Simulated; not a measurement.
An ordered 4-atom cell of CuYS2 on the rocksalt lattice (R-3m) was relaxed with 5 functionals, cell and atoms free, the symmetry of the start kept (meshes: PBE 8×8×8, r2SCAN 8×8×8, PBEsol 8×8×8, LDA 8×8×8, HSE06 6×6×6). The structure was generated, not taken from experiment, and needn't be the ground state; spin polarisation is off.

The HSE06 result:
```
Cu Y S
1.0
     1.95323    1.12770    5.82434
    -1.95323    1.12770    5.82434
     0.00000   -2.25540    5.82434
Cu Y S
1 1 2
Direct
  0.00000 0.00000 0.00000
  0.50000 0.50000 0.50000
  0.25407 0.25407 0.25407
  0.74593 0.74593 0.74593
```

The symmetry is R-3m (No. 166, trigonal); a = 3.906 Å, c = 17.473 Å in the conventional setting, 19.24 Å³ an atom. Around Cu lie 6 S at 2.65 Å; around Y lie 6 S at 2.72 Å; around S lie 3 Cu at 2.65 Å and 3 Y at 2.72 Å.

Q: What lattice does LDA give?

A: a = 3.818 Å, c = 16.759 Å; the volume differs by -8.4 % from HSE06's. Cu is surrounded by 6 S at 2.54 Å; Y is surrounded by 6 S at 2.68 Å; S is surrounded by 3 Cu at 2.54 Å and 3 Y at 2.68 Å.

Q: What lattice does PBEsol give?

A: a = 3.855 Å, c = 16.921 Å; the volume differs by -5.7 % from HSE06's. Cu has 6 S at 2.57 Å; Y has 6 S at 2.70 Å; S has 3 Cu at 2.57 Å and 3 Y at 2.70 Å.

Q: Held at the r2SCAN cell, what mean stress do LDA and PBE find, and does its sign point to their own minimum?

A: Yes. LDA -6.00 GPa, and its relaxed volume is -7.3 % from r2SCAN's; PBE +0.59 GPa, and its relaxed volume is +0.6 % from r2SCAN's. Compression counts positive, so a positive stress asks for a larger cell.

Wall-clock times with 4 atoms in the input: LDA single point, 4.9 s; PBE band structure, 6.1 s; PBEsol relaxation, 19 s; LDA relaxation, 20 s; PBE relaxation, 29 s; r2SCAN relaxation, 53 s; HSE06 relaxation, 7.6 min. They ran on 2 threads of Arm Neoverse V1. Launch command: `dft run input.yaml --threads 2 --pin off --max-ram 2211MiB --backend cpu --events-out ev --progress --plain --runs-dir out`. Each time covers all that its run computed. The hosts were shared with other jobs. The program was a development build.
